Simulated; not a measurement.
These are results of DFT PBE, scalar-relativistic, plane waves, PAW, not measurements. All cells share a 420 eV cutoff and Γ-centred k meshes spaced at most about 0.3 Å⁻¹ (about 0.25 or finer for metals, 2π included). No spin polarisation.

Temperature and zero-point effects are left out.

Compare these two cells of ScBiTe₃S, each relaxed at this level.

A.

```cif
data_structure
_symmetry_space_group_name_H-M 'P4mm'
_symmetry_Int_Tables_number 99
_cell_length_a 5.1868
_cell_length_b 5.1868
_cell_length_c 9.9569
_cell_angle_alpha 90.000
_cell_angle_beta 90.000
_cell_angle_gamma 90.000
_cell_volume 267.87
loop_
_atom_site_label
_atom_site_type_symbol
_atom_site_symmetry_multiplicity
_atom_site_Wyckoff_symbol
_atom_site_fract_x
_atom_site_fract_y
_atom_site_fract_z
_atom_site_occupancy
Sc1 Sc 1 a 0.00000 0.00000 0.34572 1
Bi1 Bi 1 b 0.50000 0.50000 0.24276 1
Te1 Te 2 c 0.50000 0.00000 0.47886 1
Te2 Te 1 b 0.50000 0.50000 0.96902 1
S1 S 1 b 0.50000 0.50000 0.57176 1
```

B.

```cif
data_structure
_symmetry_space_group_name_H-M 'P4/mmm'
_symmetry_Int_Tables_number 123
_cell_length_a 5.9252
_cell_length_b 5.9252
_cell_length_c 5.5805
_cell_angle_alpha 90.000
_cell_angle_beta 90.000
_cell_angle_gamma 90.000
_cell_volume 195.92
loop_
_atom_site_label
_atom_site_type_symbol
_atom_site_symmetry_multiplicity
_atom_site_Wyckoff_symbol
_atom_site_fract_x
_atom_site_fract_y
_atom_site_fract_z
_atom_site_occupancy
Sc1 Sc 1 a 0.00000 0.00000 0.00000 1
Bi1 Bi 1 b 0.00000 0.00000 0.50000 1
Te1 Te 2 f 0.00000 0.50000 0.00000 1
Te2 Te 1 c 0.50000 0.50000 0.00000 1
S1 S 1 d 0.50000 0.50000 0.50000 1
```

Question: Which would you expect to be lower, and how large is the difference?

Answer: B is lower, by 20 meV/atom. A has space group P4mm (No. 99), 44.6 Å³/atom and no gap on its mesh; B has space group P4/mmm (No. 123), 32.7 Å³/atom and no gap. Counting Bi, Sc or Te atoms around S (for each partner element, those within 1.25 times its shortest distance or 1.15 times the sum of covalent radii, where it is the nearest in units of that sum or under 1.3; a plus sign parts groups by distance over the sum of covalent radii), A has S 4+1 and B has S 2. B holds Te–Te nets (shortest 2.96 Å); in A the shortest Te–Te distance is 3.67 Å. Both come from invented guesses.

The k mesh leaves some 4 meV/atom of noise in the energy of each metallic cell. No dispersion correction is applied, so the spacing and binding between layers, chains or molecules are poorly described (P4mm), and this can change margins and order among such cells. Spin–orbit coupling, which can matter for Bi and Te, is left out. Cells relaxed within their symmetry can be saddle points.
